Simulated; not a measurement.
Level of theory: DFT PBE, scalar-relativistic, plane waves, PAW. All cells share a 420 eV cutoff and Γ-centred k meshes spaced about 0.3 Å⁻¹ or finer (0.25 for metals, 2π included). No spin polarisation.

Relaxed structures of Mg₂Zn₃O, with energies over the first row. Coordination counts Mg or Zn atoms around O (for each partner element, those within 1.25 times its shortest distance or 1.15 times the sum of covalent radii, where it is the nearest in units of that sum or under 1.3).

```
#    form                           sites  V (Å³/atom)  coordination  ΔE (meV/atom)
1   P-3m1          Mg 2d; Zn 2d, 1b; O 1a         14.7           O 6              0
2  P4/nmm  Mg 2c, 2c; Zn 2c, 2c, 2c; O 2c         14.5           O 6             13
```

A further structure, relaxed alike:

```xyz
12
Lattice="3.0078 0.0000 0.0000 -1.5039 2.6048 0.0000 0.0000 0.0000 22.5269" Properties=species:S:1:pos:R:3 pbc="T T T"
Mg    1.5039    0.8683   12.5355
Mg    0.0000    1.7366    9.9913
Mg    0.0000    1.7366    1.2721
Mg    1.5039    0.8683   21.2548
Zn    0.0000    0.0000   18.9775
Zn    0.0000    1.7366   16.8951
Zn    0.0000    0.0000   14.8128
Zn    0.0000    0.0000    7.7141
Zn    1.5039    0.8683    5.6317
Zn    0.0000    0.0000    3.5493
O     0.0000    0.0000   11.2634
O     0.0000    0.0000    0.0000
```

Problem. Place it among the others.

Solution. It is the highest, 39 meV/atom above row 1, with space group P6_3/mmc (No. 194) and 14.7 Å³/atom. Counting Mg or Zn atoms around O, this cell and row 1 both have O 6. Mg has 3 O at 2.15 Å, 3 Zn at 2.86 Å and 9 Mg at 3.01–3.08 Å; Zn on a site of symmetry 3m has 3 Zn at 2.71 Å, 3 Mg at 2.86 Å and 6 Zn at 3.01 Å; Zn on a site of symmetry -6m2 has 6 Zn at 2.71 Å and 6 Zn at 3.01 Å; around O lie 6 Mg at 2.15 Å.

For metals, differences of a few meV/atom aren't resolved. Trial moments fell under 0.15 μB along the way in P-3m1, P4/nmm and P6_3/mmc; another start might hold them. With atoms moved at random, row 1 ended within 5 meV/atom of its own energy, in a cell of lower symmetry. With atoms moved at random, row 2 ended within 5 meV/atom of its own energy, in a cell of lower symmetry. Other cells relaxed within their symmetry can be saddle points.

Wall-clock times, where recorded: PBE single point (6 runs, 6 to 12 atoms), 5.9 to 20 s each on one thread; PBE cell relaxation (3 runs, 6 to 12 atoms), 42 s to 1.9 min each on one thread; PBE phonon run, 6.5 min on 3 threads. They ran on Intel Xeon 6975P-C (Granite Rapids). Launch command of the longest: `dft run input.yaml --threads 3 --pin off --max-ram 7680MiB --backend cpu --events-out ev --progress --plain --runs-dir out`. This isn't a like-for-like benchmark. The hosts were shared, and the program was a development build.
